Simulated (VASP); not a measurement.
Here is a VASP 6.6.1 calculation.

The input INCAR:

```
SYSTEM = TaSe2
  PREC = Accurate
  ENCUT = 520
  EDIFF = 1E-6
  ISMEAR = 0
  SIGMA = 0.08
  LREAL = .FALSE.
  LASPH = .TRUE.
  NELM = 100
  ALGO = Normal
  ISIF = 2
  LWAVE = .FALSE.
  LCHARG = .TRUE.
  MAGMOM = 0 0 0 0 0 0 0 0 0
  LORBIT = 11
  LSORBIT = .TRUE.
  GGA_COMPAT = .FALSE.
  LMAXMIX = 4
  LDIPOL = .TRUE.
  IDIPOL = 3
  DIPOL = 0.5 0.5 0.500
  GGA = PS
  LVHAR = .TRUE.
  LVACPOTAV = .TRUE.
  KPAR = 4
```

The input KPOINTS:

```
regular mesh
0
G
  12 12 1
  0 0 0
```

Contents of POSCAR:

```
TaSe2                                   
1.0
    3.3941451240     -0.0000000000      0.0000000000
   -1.6970725620      2.9394158986      0.0000000000
    0.0000000000      0.0000000000     19.3400000000
  Se              Ta            
     2     1
Direct
     0.6666669999999968    0.3333330000000032    0.4133980953700258
     0.6666669999999968    0.3333330000000032    0.5866019046299739
     0.3333330000000032    0.6666669999999968    0.5000000000000000
```

Potentials or basis: VASP PAW PBE potentials, release 64 (Se, Ta_pv).

Run with:

```console
$ cat potpaw_PBE.64/Se/POTCAR potpaw_PBE.64/Ta_pv/POTCAR > POTCAR
$ mpirun -np 4 vasp_ncl > vasp.out
```

Problem. Estimate the work function of the upper face.

Solution. 5.37 eV.

Problem. Estimate the work function of the lower face.

Solution. 5.37 eV.

Problem. What does it give for the net moment?

Solution. 0.00 μB per cell.

Forces in eV/Å, atoms in the order of the input:
```
Se   0.000  0.000 -0.096
Se   0.000  0.000  0.096
Ta   0.000  0.000  0.000
```

Caveat: the PAW data sets were made with another functional, which shifts forces and pressure a little.

The VASP run behind this took 2.5 min of wall time on 4 MPI ranks of Intel Xeon Platinum 8488C (Sapphire Rapids). The host was shared, so the time is rough.
